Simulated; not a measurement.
# A Si vacancy in β-Si3N4, 41 atoms, charge −4 (first site at 0.232, 0.406, 0.417 in fractions of the cell)

All numbers come from an electronic-structure code (PAW, plane waves, no spin–orbit coupling) at the single k point (¼, ¼, ¼) without its symmetry partners. The atoms were relaxed with PBEsol in a fixed cell; other functionals are single points on those atoms unless said otherwise. The valence top and gap of the host come from its small cell on a dense mesh, with the band extrema sought between the mesh points, lined up by the mean potential, PBEsol gap 4.19 eV, HSE06 gap 5.76 eV. The charge correction uses an assumed dielectric constant of 8.

Cell: a = 7.625 Å, b = 7.625 Å, c = 8.731 Å, α = 90.00°, β = 90.00°, γ = 120.00°.

Nearest atoms after relaxation, from the placed atom (for vacancies from the middle of the vacant sites): N at 1.80 Å, N at 1.87 Å, N at 1.90 Å, N at 1.90 Å, Si at 2.85 Å, Si at 2.86 Å, Si at 2.96 Å, Si at 2.99 Å.

Chemical potentials μ are those of reference phases of the elements at zero temperature by the same functional (the usual solids, diamond for C, grey Sn, and the molecules H2, N2, O2, F2, Cl2, Br2 and S8).

| functional | E(defect) − E(host) − Σ nμ + q·E_VBM (eV) | monopole (eV) | alignment (eV) | formation energy at E_F = VBM (eV) | moment (μB) | wall time, shared host |
| --- | --- | --- | --- | --- | --- | --- |
| PBEsol | 10.76 | 5.34 | 1.54 | 17.64 | 0 (no spin) | 11 s on 7 threads of Neoverse-V2 (relaxation) |

Question: Estimate the formation energy and moment that HSE06 gives on these atoms.

Answer: 21.44 eV at E_F = VBM (14.38 eV before the monopole term 5.34 eV and the alignment 1.72 eV), moment 0 (no spin).

HSE06 one-electron levels near the gap (the ten most localised at most), from the host's valence top, not corrected for the charge's images:

```csv
level (eV),spin,filling,atoms sharing it,element of the atom with most weight
-0.24,both,2.00,5.4,N
-0.05,both,2.00,7.3,N
0.25,both,2.00,6.5,N
0.34,both,2.00,5.1,N
0.57,both,2.00,6.0,N
```

All elements are taken at their own reference at once; growth conditions shift these energies, within the limits that competing phases set.

One k point and a cell of this size can leave errors of several tenths of an eV in such numbers.
